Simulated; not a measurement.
# Si2W: from a guess to a relaxed structure, part 2 of 2

Where does this trial cell of Si2W go when cell and atoms are let free?

DFT PBE, scalar-relativistic, plane waves, PAW. The steps go on from the part before.

## 4. Final relaxation

The end of the coarse run is made exact in the group found at a tolerance of 0.06 Å and reduced to its primitive cell.

The input, input.yaml:

```yaml
crystal:
  lattice:
    - [0.0, 2.9470898269, 2.9470898269]
    - [2.9470898269, 0.0, 2.9470898269]
    - [2.9470898269, 2.9470898269, 0.0]
  atoms:
    - { symbol: Si, position: [0.25, 0.25, 0.25] }
    - { symbol: Si, position: [0.75, 0.75, 0.75] }
    - { symbol: W, position: [0.0, 0.0, 0.0] }
basis:
  ecutwfc: 420
kpoints:
  mp_grid: { grid: [14, 14, 14] }
hamiltonian:
  xc: pbe
scf:
  occupations: { method: gaussian, width: 0.1 }
output:
  forces: true
  stress: true
  eigenvalues: true
  write_density: true
  write_potential: true
  elf: true
  volumetric_format: npy
relax:
  adjacent_minimum: "off"
  f_tol: 0.01
  max_steps: 80
  cell: { stress_tol: 0.05 }
```

Run with:

```sh
$ dft run input.yaml --threads 1 --pin off --max-ram 2048MiB --backend cpu --events-out ev --progress --plain --runs-dir out
```

The program printed:

```text
Warning: RAYON_NUM_THREADS=1 ignored (pool sized by the plan → 1); use --threads N
Engine: dft, x86_64-unknown-linux-gnu
Pseudopotentials: kind: paw
Pseudopotential: Si, paw, valence charge 4, recommended cutoff 420 eV (normal), Si.paw
Pseudopotential: W, paw, valence charge 14, recommended cutoff 420 eV (normal), W.paw
Functional definition: PBE
  parameter kappa = 0.804
  parameter beta = 0.06672455060314922
  exchange = pbe_x(kappa = kappa, mu = beta*pi^2/3)
  correlation = pbe_c(beta = beta)
Crystal: 3 atoms, lattice volume = 51.193 Å³
Basis set: ecut = 420 eV, 965 PW (Γ), exchange–correlation on 60×60×60 points (8 copies of the dense FFT grid, shifted against one another)
Bands: 15, of which v1, the nominal top of the filled ones, is band 11 counted from 1 (10 counted from 0)
Symmetry: 48 space group operations
Space group: Fm-3m (ITA 225), of the structure as read, at distance tolerance 3.7e-5 Å
k-points: 104 of 2744
Non-local potential: Si, projectors of the file, l = 0: 2, l = 1: 2, l = 2: 2
Non-local potential: W, projectors of the file, l = 0: 3, l = 1: 2, l = 2: 2, l = 3: 1
PAW form: soft (Blöchl's): semilocal exchange-correlation on the pseudo side does not see the compensation charge
PAW one-centre angular grid: Si, 110 points (default); XC on 64 Gauss nodes
PAW one-centre angular grid: W, 590 points (default); XC on 64 Gauss nodes
Initial density: superposition of atomic densities (neutral atoms: chi_scale 0, normalization atom), corrected by the library's trained network
Initial wavefunctions: pseudopotential atomic-orbital guess
Functional: x = pbe(κ = 0.804, μ = 0.2195149727645171), c = pbe(β = 0.06672455060314922)
SCF iter   1: F=—  HF=-11654.907617 eV  |F-HF|=—  |Δ(HF+E_count)|=         —  Δρ=9.81e-3  dr2=1.04e-1  ethr=1.77e-3  ⟨swp⟩=5.4  Hψ=9115  notcnv=0
preconditioner: auto → Kerker (q_TF=auto, 2.370 Å⁻¹)  [metal: Δε(μ)=0.013 eV  Ē_g=6.683 eV  σ=0.100 eV  W_gap=0.07  n_scr=14 (ndim 8)  ℏωp=19.4 eV  f_vac=0.000  D(μ)=2.26/eV (n_scr^D=14)]
SCF iter   2: F=—  HF=-11654.888465 eV  |F-HF|=—  |Δ(HF+E_count)|=   1.92e-2  Δρ=2.25e-3  dr2=1.94e-3  ethr=4.70e-4  ⟨swp⟩=1.6  Hψ=2520  notcnv=0
SCF iter   3: F=—  HF=-11654.888491 eV  |F-HF|=—  |Δ(HF+E_count)|=   2.59e-5  Δρ=1.29e-3  dr2=6.13e-4  ethr=8.82e-6  ⟨swp⟩=2.2  Hψ=1940  notcnv=0
SCF iter   4: F=—  HF=-11654.888435 eV  |F-HF|=—  |Δ(HF+E_count)|=   5.57e-5  Δρ=1.73e-4  dr2=3.20e-5  ethr=2.79e-6  ⟨swp⟩=2.1  Hψ=2686  notcnv=0
SCF iter   5: F=—  HF=-11654.888435 eV  |F-HF|=—  |Δ(HF+E_count)|=   2.59e-7  Δρ=6.76e-5  dr2=4.36e-6  ethr=1.46e-7  ⟨swp⟩=2.3  Hψ=2289  notcnv=0
SCF iter   6: F=-11654.888437 eV  HF=-11654.888437 eV  |F-HF|=2.59e-7  |Δ(HF+E_count)|=   2.26e-6  Δρ=1.59e-5  dr2=9.88e-8  ethr=4.55e-10  ⟨swp⟩=8.8  Hψ=12024  notcnv=0
SCF 1 converged in 6 iterations: F = -11654.888437 eV  dr2 = 9.88e-8
relax step   1: F+E_penalty+E_count = -11654.88843731 eV  Δ(F+E_penalty+E_count) = +0.000e0 eV  max|allowed force component| = 7.401e-17 eV/Å  Δτ_max = 0.0000 Å  P = -0.278 GPa  Ω = 51.193 Å³  (6 SCF iters, dr2 threshold 1.00e-7 eV, accepted)
Crystal: 3 atoms, lattice volume = 51.061 Å³
Initial density: handed on by an earlier stage of this run
Initial wavefunctions: those handed on with the density
iter 1 solved again at ethr=2.82e-7 eV; its pass at ethr=3.10e-3 eV (dr2=6.21e-5 eV) is discarded
SCF iter   1: F=—  HF=-11654.888557 eV  |F-HF|=—  |Δ(HF+E_count)|=         —  Δρ=2.20e-4  dr2=5.66e-5  ethr=2.82e-7  ⟨swp⟩=2.0  Hψ=9357  notcnv=0
preconditioner: auto → Kerker (q_TF=auto, 2.371 Å⁻¹)  [metal: Δε(μ)=0.010 eV  Ē_g=6.713 eV  σ=0.100 eV  W_gap=0.05  n_scr=14 (ndim 8)  ℏωp=19.4 eV  f_vac=0.000  D(μ)=2.42/eV (n_scr^D=14)]
SCF iter   2: F=—  HF=-11654.888546 eV  |F-HF|=—  |Δ(HF+E_count)|=   1.10e-5  Δρ=7.14e-5  dr2=4.78e-6  ethr=2.57e-7  ⟨swp⟩=2.1  Hψ=1933  notcnv=0
SCF iter   3: F=—  HF=-11654.888546 eV  |F-HF|=—  |Δ(HF+E_count)|=   4.78e-7  Δρ=4.64e-5  dr2=2.15e-6  ethr=2.17e-8  ⟨swp⟩=1.0  Hψ=1560  notcnv=0
SCF iter   4: F=-11654.888546 eV  HF=-11654.888546 eV  |F-HF|=3.97e-8  |Δ(HF+E_count)|=   3.14e-7  Δρ=1.29e-5  dr2=1.44e-7  ethr=8.77e-10  ⟨swp⟩=8.0  Hψ=11043  notcnv=0
SCF 2 converged in 4 iterations: F = -11654.888546 eV  dr2 = 1.44e-7
relax step   2: F+E_penalty+E_count = -11654.88854598 eV  Δ(F+E_penalty+E_count) = -1.087e-4 eV  max|allowed force component| = 4.318e-16 eV/Å  Δτ_max = 0.0000 Å  P = +0.082 GPa  Ω = 51.061 Å³  energy of the carried Pulay correction = +2.729e-5 eV  (4 SCF iters, dr2 threshold 1.93e-7 eV, accepted)
Crystal: 3 atoms, lattice volume = 51.091 Å³
iter 1 solved again at ethr=1.73e-8 eV; its pass at ethr=3.10e-3 eV (dr2=3.81e-6 eV) is discarded
SCF iter   1: F=—  HF=-11654.888549 eV  |F-HF|=—  |Δ(HF+E_count)|=         —  Δρ=5.67e-5  dr2=3.51e-6  ethr=1.73e-8  ⟨swp⟩=2.2  Hψ=9347  notcnv=0
preconditioner: auto → Kerker (q_TF=auto, 2.371 Å⁻¹)  [metal: Δε(μ)=0.008 eV  Ē_g=6.710 eV  σ=0.100 eV  W_gap=0.05  n_scr=14 (ndim 8)  ℏωp=19.4 eV  f_vac=0.000  D(μ)=2.42/eV (n_scr^D=14)]
SCF iter   2: F=—  HF=-11654.888547 eV  |F-HF|=—  |Δ(HF+E_count)|=   1.59e-6  Δρ=1.67e-5  dr2=1.57e-7  ethr=1.60e-8  ⟨swp⟩=2.1  Hψ=1968  notcnv=0
SCF iter   3: F=—  HF=-11654.888547 eV  |F-HF|=—  |Δ(HF+E_count)|=   5.09e-8  Δρ=9.54e-6  dr2=4.87e-8  ethr=7.70e-11  ⟨swp⟩=8.1  Hψ=9079  notcnv=0
SCF iter   4: F=-11654.888547 eV  HF=-11654.888547 eV  |F-HF|=3.44e-10  |Δ(HF+E_count)|=   1.46e-8  Δρ=1.46e-6  dr2=1.77e-9  ethr=7.70e-11  ⟨swp⟩=8.0  Hψ=9049  notcnv=0
SCF 3 converged in 4 iterations: F = -11654.888547 eV  dr2 = 1.77e-9
relax step   3: F+E_penalty+E_count = -11654.88854729 eV  Δ(F+E_penalty+E_count) = -1.315e-6 eV  max|allowed force component| = 2.683e-16 eV/Å  Δτ_max = 0.0000 Å  P = -0.001 GPa  Ω = 51.091 Å³  energy of the carried Pulay correction = +2.106e-5 eV  (4 SCF iters, dr2 threshold 1.69e-8 eV, accepted)
Initial wavefunctions: pseudopotential atomic-orbital guess (no wavefunctions were taken with the density)
iter 1 solved again at ethr=1.50e-8 eV; its pass at ethr=3.10e-3 eV (dr2=3.31e-6 eV) is discarded
SCF iter   1: F=—  HF=-11654.888534 eV  |F-HF|=—  |Δ(HF+E_count)|=         —  Δρ=2.73e-6  dr2=2.69e-9  ethr=1.50e-8  ⟨swp⟩=4.0  Hψ=14316  notcnv=0
preconditioner: auto → Kerker (q_TF=auto, 2.371 Å⁻¹)  [metal: Δε(μ)=0.009 eV  Ē_g=6.710 eV  σ=0.100 eV  W_gap=0.05  n_scr=14 (ndim 8)  ℏωp=19.4 eV  f_vac=0.000  D(μ)=2.42/eV (n_scr^D=14)]
SCF iter   2: F=—  HF=-11654.888531 eV  |F-HF|=—  |Δ(HF+E_count)|=   2.21e-6  Δρ=1.45e-6  dr2=8.70e-10  ethr=1.22e-11  ⟨swp⟩=3.2  Hψ=2986  notcnv=0
SCF iter   3: F=—  HF=-11654.888531 eV  |F-HF|=—  |Δ(HF+E_count)|=  1.66e-10  Δρ=6.17e-7  dr2=3.30e-10  ethr=3.96e-12  ⟨swp⟩=1.3  Hψ=1762  notcnv=0
SCF iter   4: F=—  HF=-11654.888531 eV  |F-HF|=—  |Δ(HF+E_count)|=  4.73e-11  Δρ=2.51e-7  dr2=3.28e-11  ethr=1.50e-12  ⟨swp⟩=2.0  Hψ=2295  notcnv=0
SCF iter   5: F=-11654.888531 eV  HF=-11654.888531 eV  |F-HF|=1.82e-12  |Δ(HF+E_count)|=  2.91e-11  Δρ=5.46e-8  dr2=1.08e-12  ethr=1.00e-12  ⟨swp⟩=6.5  Hψ=7196  notcnv=0
SCF 4 converged in 5 iterations: F = -11654.888531 eV  dr2 = 1.08e-12
relax step   4: F+E_penalty+E_count = -11654.88853140 eV  Δ(F+E_penalty+E_count) = +1.589e-5 eV  max|allowed force component| = 3.423e-16 eV/Å  Δτ_max = 0.0000 Å  P = -0.002 GPa  Ω = 51.091 Å³  stress off target by 1.55e-3 GPa  SCF on the basis re-selected at this cell (its energy is not comparable with the rows above)  (5 SCF iters)
basis re-selected at this cell: Δ(F+E_penalty+E_count) = +1.589e-5 eV, ΔP = -0.000 GPa vs the last step (what re-selecting the basis moved, of the pressure what is left beyond the Pulay correction that the steps carried, after the strain that the cell walked since its last selection, with what the two solves' SCF thresholds leave and, on support functions, any second-order correction that the steps lacked; it is no measure of the basis error at this ecutwfc). This SCF's stress stands 1.55e-3 GPa from its target on what of the cell is left free (relax.cell.stress_tol is 5.00e-2 GPa) and its largest allowed force component is 3.42e-16 eV/Å (relax.f_tol is 1.00e-2 eV/Å): within both
SCF converged after 5 iterations
Free energy (F): -11654.888531 eV
Harris-Foulkes:  -11654.888531 eV  (|F-HF|=1.82e-12)
Internal energy: -11654.876436 eV  (E = F + TS)
E sigma→0 (E₀):  -11654.882483 eV
Entropy (-TS):   -0.012096 eV (-4.032 meV/atom)
Fermi energy:    12.235574 eV
--- Per-component energies (eV) ---
  E_band       = -163.227915
  E_kinetic    = 533.821688
  E_local      = -1185.112546  (includes V_loc(G=0)·N_el)
  E_nonlocal   = 53.273835
  E_hartree    = 448.993916
  E_xc         = -377.673765
  E_vxc        = -332.910170  (∫ρ·V_xc dr)
  E_paw        = -9588.229376  (= ΣΔE_a)
  E_vpaw       = -130.288527  (= ΣTr[D̂ρ^β])
  E_aug_tail   = -0.000055  (compensation charges beyond the density's cutoff)
  E_ewald      = -1539.950134
  E_smearing   = -0.012096  (= −TS)
  E_closure    = 0.000000  (closes the sum)
  Σ components = -11654.888531   (vs F -11654.888531, Δ=0.00e0)
--- Forces (eV/Å), atoms counted from 1 ---
  atom   1  Si    -0.00000000     0.00000000     0.00000000
  atom   2  Si     0.00000000    -0.00000000    -0.00000000
  atom   3  W     -0.00000000     0.00000000    -0.00000000
  max |Σ_I F_I| component: 1.11e-16 eV/Å
--- Stress (GPa, compression-positive) ---
       -0.001555      -0.000000       0.000000
        0.000000      -0.001555      -0.000000
        0.000000      -0.000000      -0.001555
  P = ⅓ Tr σ = -0.0016 GPa (-0.016 kbar)
--- Band table (eV; the first three rows and the last of 104) ---
  k-point 0: bands = ["-61.0542", "-25.4151", "-25.4151", "-25.4151", "0.3217", "7.7968", "7.7968", "7.7968", "9.8715", "11.3197", "11.3197", "15.9815", "15.9815", "15.9815", "16.5914"]
  k-point 1: bands = ["-61.0542", "-25.4164", "-25.4153", "-25.4153", "0.3935", "7.4654", "7.8367", "7.8367", "10.2745", "11.2494", "11.2494", "15.6996", "16.0184", "16.0184", "16.0805"]
  k-point 2: bands = ["-61.0542", "-25.4202", "-25.4159", "-25.4159", "0.6058", "6.8256", "7.9489", "7.9489", "11.0872", "11.0872", "11.1057", "14.4992", "15.6845", "15.6845", "15.7693"]
  k-point 103: bands = ["-61.0538", "-25.4352", "-25.4315", "-25.4251", "4.2378", "4.4240", "6.4342", "7.2477", "10.1898", "10.6161", "11.2075", "12.1966", "13.5631", "17.2501", "17.4564"]
--- Relaxed structure (3 steps of the walk, 3 accepted, 1 SCFs on fresh bases) ---
  F+E_penalty+E_count = -11654.88853140 eV   max|allowed force component| = 3.423e-16 eV/Å   (the final SCF, on the basis selected at the relaxed cell)
  cell:  # Å, volume = 51.0912 Å³
    - [7.961518801399364e-35, 2.945135315542063, 2.945135315542063]
    - [2.945135315542063, -3.566760423026913e-34, 2.945135315542063]
    - [2.945135315542063, 2.945135315542063, 2.3247634900086133e-34]
  atoms:
    - { symbol: Si, position: [0.25, 0.25, 0.25] }
    - { symbol: Si, position: [0.75, 0.75, 0.75] }
    - { symbol: W, position: [-2.3882331873791864e-35, 5.213269119243402e-35, 2.1289879221458626e-34] }
```

Run time: 9.5 s. Hardware: 1 thread of Intel Xeon 6975P-C (Granite Rapids), shared host; peak memory 0.45 GiB.

Step by step:

| step | E - E(step 1) (eV/cell) | largest force component (eV/Å) | pressure (GPa) | volume (Å³) |
| --- | --- | --- | --- | --- |
| 1 | 0.0000 | 0.0000 | -0.28 | 51.19 |
| 2 | -0.0001 | 0.0000 | 0.08 | 51.06 |
| 3 | -0.0001 | 0.0000 | 0.00 | 51.09 |
| 4 | -0.0001 | 0.0000 | 0.00 | 51.09 |

Step 1 is the start. Step 4 repeats the geometry before it on a plane-wave basis chosen anew for that cell, so its energy need not be comparable with the rows above.

Lengths and angles in the start's conventional setting:

|  | before | after | change |
| --- | --- | --- | --- |
| a (Å) | 5.894 | 5.890 | -0.1 % |
| b (Å) | 5.894 | 5.890 | -0.1 % |
| c (Å) | 5.894 | 5.890 | -0.1 % |
| volume (Å³/atom) | 17.06 | 17.03 | -0.2 % |
| shortest distance (Å) | 2.552 | 2.551 | -0.1 % |
| space group (0.01 Å) | Fm-3m | Fm-3m | same |

The run keeps the 48 symmetry operations of the start, so it could not have lowered the symmetry.

Axes a, b and c in the maps are those of this run's conventional cell (a, b, c = 5.890, 5.890, 5.890 Å).

Density in a lattice plane of the grid's cell (edges 5.89 and 5.89 Å, at 0.250 of the third edge), which holds Si.

Values in e/Å³, 12 rows by 12 columns:
```
0.19 0.23 0.31 0.35 0.31 0.23 0.19 0.23 0.31 0.35 0.31 0.23
0.23 0.31 0.38 0.28 0.38 0.31 0.23 0.31 0.38 0.28 0.38 0.31
0.26 0.35 0.28 0.07 0.28 0.35 0.26 0.35 0.28 0.07 0.28 0.35
0.23 0.31 0.38 0.28 0.38 0.31 0.23 0.31 0.38 0.28 0.38 0.31
0.19 0.23 0.31 0.35 0.31 0.23 0.19 0.23 0.31 0.35 0.31 0.23
0.17 0.19 0.23 0.26 0.23 0.19 0.17 0.19 0.23 0.26 0.23 0.19
0.19 0.23 0.31 0.35 0.31 0.23 0.19 0.23 0.31 0.35 0.31 0.23
0.23 0.31 0.38 0.28 0.38 0.31 0.23 0.31 0.38 0.28 0.38 0.31
0.26 0.35 0.28 0.07 0.28 0.35 0.26 0.35 0.28 0.07 0.28 0.35
0.23 0.31 0.38 0.28 0.38 0.31 0.23 0.31 0.38 0.28 0.38 0.31
0.19 0.23 0.31 0.35 0.31 0.23 0.19 0.23 0.31 0.35 0.31 0.23
0.17 0.19 0.23 0.26 0.23 0.19 0.17 0.19 0.23 0.26 0.23 0.19
```
Columns run along the first of these edges and rows up along the second, over one cell in 12 and 12 even steps from the bottom left corner. Atoms in the plane (fractional): Si at (0.25, 0.25), Si at (0.75, 0.75), Si at (0.25, 0.75), Si at (0.75, 0.25).

ELF in the same plane.

Ten even steps from ' ' (0.19) to '@' (0.69):
```
  ..--++##%%%%%%##++--..  ..--++##%%%%%%##++--..
::--**%%@@@@@@@@@@%%**--::--**%%@@@@@@@@@@%%**--
==**%%@@%%**++**%%@@%%**==**%%@@%%**++**%%@@%%**
**##@@%%==......==%%@@##**##@@%%==......==%%@@##
**%%@@%%--::==::--%%@@%%**%%@@%%--::==::--%%@@%%
**##@@%%==......==%%@@##**##@@%%==......==%%@@##
==**%%@@%%**++**%%@@%%**==**%%@@%%**++**%%@@%%**
::--**%%@@@@@@@@@@%%**--::--**%%@@@@@@@@@@%%**--
  ..--++##%%%%%%##++--..  ..--++##%%%%%%##++--..
    ..--++******++--..      ..--++******++--..  
  ..--++##%%%%%%##++--..  ..--++##%%%%%%##++--..
::--**%%@@@@@@@@@@%%**--::--**%%@@@@@@@@@@%%**--
==**%%@@%%**++**%%@@%%**==**%%@@%%**++**%%@@%%**
**##@@%%==......==%%@@##**##@@%%==......==%%@@##
**%%@@%%--::==::--%%@@%%**%%@@%%--::==::--%%@@%%
**##@@%%==......==%%@@##**##@@%%==......==%%@@##
==**%%@@%%**++**%%@@%%**==**%%@@%%**++**%%@@%%**
::--**%%@@@@@@@@@@%%**--::--**%%@@@@@@@@@@%%**--
  ..--++##%%%%%%##++--..  ..--++##%%%%%%##++--..
    ..--++******++--..      ..--++******++--..  
```
Columns run along the first of these edges and rows up along the second, over one cell in 24 and 20 even steps from the bottom left corner. Atoms in the plane (fractional): Si at (0.25, 0.25), Si at (0.75, 0.75), Si at (0.25, 0.75), Si at (0.75, 0.25).

Both are smooth fields of the valence electrons: close to the nuclei they are not physical.

The highest ELF values outside the cores: 0.79 on the Si–W line, 0.9 Å from Si.

## 5. What came out

This closing draws on all 2 parts. Changes of volume or cell count from the first structure of part 1.

```
                              quantity                                                                      value
symmetry at the end (tolerance 0.05 Å)                                                space group Fm-3m (No. 225)
                     conventional cell  a = 5.890 Å, b = 5.890 Å, c = 5.890 Å, α = 90.00°, β = 90.00°, γ = 90.00°
                                volume                                                              17.03 Å³/atom
              energy over the elements                                                              +0.52 eV/atom
                       gap on the mesh                                                               none (metal)
```

The space group Fm-3m (No. 225) is kept, and the volume per atom grows by 15.8 % from the first guess. With a positive formation energy it can't be a ground state. No finished test with a distortion of lower symmetry is shown, so the end may be a saddle point. The runs treat W without spin-orbit coupling.
